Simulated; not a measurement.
An ordered 4-atom cell of LaYN2 on the wurtzite lattice (P3m1) at its r2SCAN geometry, run at 2 levels of theory. Note: simulated data, non-magnetic, for a generated structure that need not be the stable one.

The PBE+SOC input:
```yaml
crystal:
  lattice:
    - [4.0515495805, 0.0, 0.0]
    - [-2.0257747902, 3.5087448614, 0.0]
    - [0.0, 0.0, 5.5434475902]
  atoms:
    - { symbol: "Y", position: [0.3333333333, 0.6666666667, -0.0232465399] }
    - { symbol: La, position: [0.6666666667, 0.3333333333, 0.4648610249] }
    - { symbol: "N", position: [0.3333333333, 0.6666666667, 0.3833808548] }
    - { symbol: "N", position: [0.6666666667, 0.3333333333, 0.9250046603] }
kpoints:
  mp_grid: { grid: [12, 12, 6] }
  band_path:
    path:
      - [0.0, 0.0, 0.0]
      - [0.5, 0.0, 0.0]
      - [0.3333333333, 0.3333333333, 0.0]
      - [0.0, 0.0, 0.5]
      - [0.5, 0.0, 0.5]
      - [0.3333333333, 0.3333333333, 0.5]
    npoints: 1
hamiltonian:
  xc: pbe
scf:
  occupations: { method: fixed }
  n_extra_bands: 10
magnetization:
  noncollinear: true
  spin_orbit: true
output:
  forces: true
  stress: true
  eigenvalues: true
```

Main results, then, where recorded, the levels near the gap in eV from the Fermi energy (columns number the bands from 0), one row a point of the path (Γ, M, K, A, L, H):
```
Crystal: 4 atoms, lattice volume = 78.805 Å³
Symmetry: 6 space group operations + 6 with time reversal
Magnetic group: BNS 156.50 (UNI 1280)
```
```
Basis set: ecut = 420 eV, 1519 PW (Γ)
k-points: 100 of 864 (time reversal used)
SCF converged after 9 iterations
Free energy (F): -10878.406242 eV
Fermi energy:    9.200211 eV
--- Forces (eV/Å), atoms counted from 1 ---
  atom   1  Y       0.00000      0.00000    -0.00728
  atom   2  La      0.00000      0.00000      0.02899
  atom   3  N       0.00000      0.00000    -0.00517
  atom   4  N       0.00000      0.00000    -0.01667
--- Stress (GPa, compression-positive) ---
        0.469176       0.000000       0.000000
        0.000000       0.469176       0.000000
        0.000000       0.000000       0.655372
  P = ⅓ Tr σ = 0.5312 GPa (5.312 kbar)
```
```tsv
band_26	band_27	band_28	band_29	band_30	band_31	band_32	band_33	band_34	band_35	band_36	band_37
-1.407	-1.407	-1.078	-1.078	-0.224	-0.224	1.691	1.691	3.265	3.265	3.272	3.272
-0.708	-0.708	-0.317	-0.317	-0.226	-0.226	2.193	2.193	2.893	2.893	3.151	3.151
-1.077	-1.070	-0.527	-0.370	-0.318	-0.292	1.982	1.998	2.523	2.606	3.233	3.264
-1.671	-1.671	-1.656	-1.656	-1.571	-1.571	2.796	2.796	3.436	3.436	4.001	4.001
-0.870	-0.870	-0.784	-0.784	-0.394	-0.394	2.994	2.994	3.245	3.245	3.880	3.880
-1.151	-1.149	-1.112	-1.102	-0.255	0.000	2.410	2.457	2.541	2.606	3.679	3.704
```

The PBE+SOC gap is indirect, 1.69 eV (H to Γ), below the direct gap of 1.92 eV at Γ.

Problem. In the first input these blocks are replaced (the band path and keys that only write files left aside):
```yaml
kpoints:
  mp_grid: { grid: [6, 6, 4] }
hamiltonian:
  xc: pbe0
scf:
  occupations: { method: fixed }
  n_extra_bands: 5
```
(magnetization left out)
What comes out?

Solution.
```
Basis set: ecut = 420 eV, 1519 PW (Γ)
k-points: 24 of 144 (time reversal used)
hybrid outer 1: dexx = +3.523e-2 eV, tail = 5.68e-5 eV
hybrid outer 2: dexx = +2.321e-6 eV, tail = 3.82e-8 eV, Δε = 3.71e-3 eV, ΔF = 1.38e-2 eV/Å
hybrid outer 3: dexx = +9.489e-10 eV, tail = 4.68e-10 eV, Δε = 4.83e-5 eV, ΔF = 1.00e-4 eV/Å
hybrid SCF converged: 3 outer / 15 inner (+4 warm-up)
Free energy (F): -10877.957779 eV
Fermi energy:    8.083790 eV
--- Forces (eV/Å), atoms counted from 1 ---
  atom   1  Y       0.00000      0.00000      0.11029
  atom   2  La      0.00000      0.00000    -0.03015
  atom   3  N       0.00000      0.00000    -0.00932
  atom   4  N       0.00000      0.00000    -0.07079
--- Stress (GPa, compression-positive) ---
       -0.878250       0.000000       0.000000
        0.000000      -0.878250       0.000000
        0.000000       0.000000      -1.032791
  P = ⅓ Tr σ = -0.9298 GPa (-9.298 kbar)
```
```tsv
band_13	band_14	band_15	band_16	band_17	band_18
-1.463	-1.019	-0.150	3.502	5.391	5.391
-0.632	-0.214	-0.129	4.026	4.919	5.223
-0.979	-0.323	-0.258	3.767	4.439	5.310
-1.708	-1.708	-1.615	4.965	5.332	6.966
-0.781	-0.770	-0.298	4.995	5.375	6.592
-1.101	-1.076	0.000	4.224	4.517	6.307
```
The PBE0 gap is indirect, 3.50 eV (H to Γ), below the direct gap of 3.65 eV at Γ. The mean pressure at these positions is -0.9 GPa, compression counted positive. The stress of a hybrid is loosely converged here.

The hybrids run on coarser meshes, which limits their stresses and small splittings of levels.

Totals of different functionals, or with and without spin-orbit coupling, can't be compared.

Only the levels marked +SOC include spin-orbit coupling.

The meshes of the hybrids are coarse, so their gaps aren't converged to the digits shown.

Run times: 5 timed runs behind this (inputs of 4 atoms) took 3.9 to 67 s of wall time each (median 14 s), on 2 threads of AMD EPYC 9R45 (Zen 5). Among them: PBE band structure, 3.9 s; PBE relaxation, 12 s; r2SCAN relaxation, 14 s; PBE0 single point, 67 s. Launch command: `dft run input.yaml --threads 2 --pin off --max-ram 2211MiB --backend cpu --events-out ev --progress --plain --runs-dir out`. The times give a sense of scale, and aren't a controlled comparison. The hosts were shared, and the program was a development build.
